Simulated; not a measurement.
Be, beta-Sn type: geometry optimisation

Theory: DFT, PBE, plane waves (420 eV) with PAW, scalar-relativistic.

k-point mesh 16×16×11, Fermi-Dirac smearing 0.1 eV, no spin polarisation. Cell and atoms relax.

Starting structure:

```xyz
2
Lattice="-1.9832 1.9832 1.0829 1.9832 -1.9832 1.0829 1.9832 1.9832 -1.0829" Properties=species:S:1:pos:R:3 pbc="T T T"
Be    0.0000    0.0000    0.0000
Be    0.0000    1.9832    0.5414
```

**Question.** What cell does the relaxation end in?

**Answer.** P6_3/mmc with a = 2.265 Å, c = 3.560 Å (c/a = 1.572); 7.91 Å³ per atom against 8.52 at the start (-7.1 %).

The cell has left the beta-Sn structure type; it ends in P6_3/mmc.

**Question.** How much energy does the relaxation gain?

**Answer.** 777.8 meV per atom.

Path of the relaxation (the plane waves are chosen anew near the end, which can shift the energy a little):

| step | E − E(final) (meV/atom) | V (Å³/atom) | P (GPa) | max force (eV/Å) |
| --- | --- | --- | --- | --- |
| 0 | 777.84 | 8.518 | 8.04 | 0.004 |
| 1 | 736.98 | 8.851 | 4.62 | 0.033 |
| 2 | 716.12 | 9.241 | 1.32 | 0.062 |
| 3 | 690.82 | 9.455 | -1.10 | 0.107 |
| 4 | 631.70 | 9.491 | -2.80 | 0.158 |
| 5 | 538.24 | 9.382 | -4.38 | 0.184 |
| 6 | 433.08 | 9.073 | -4.50 | 0.192 |
| 7 | 315.72 | 8.702 | -4.00 | 0.176 |
| 8 | 192.19 | 8.314 | -2.81 | 0.147 |
| 9 | 87.35 | 7.923 | 0.67 | 0.181 |
| 10 | 24.39 | 7.727 | 2.72 | 0.146 |
| 11 | 8.37 | 7.840 | 0.70 | 0.020 |
| 12 | 7.68 | 7.869 | 0.18 | 0.004 |
| 13 | 7.67 | 7.879 | 0.01 | 0.001 |
| 14 | 0.17 | 7.879 | 0.51 | 0.003 |
| 15 | 0.01 | 7.908 | 0.03 | 0.000 |
| 16 | 0.01 | 7.910 | 0.00 | 0.000 |
| 17 | 0.00 | 7.910 | 0.00 | 0.000 |

The k-point mesh keeps fewer symmetry operations than the starting structure has, so the cell can leave it.

Run time: the PBE relaxation behind this (2 atoms in its input) took 2.6 min of wall time on one thread (processor not recorded). The program was a development build.
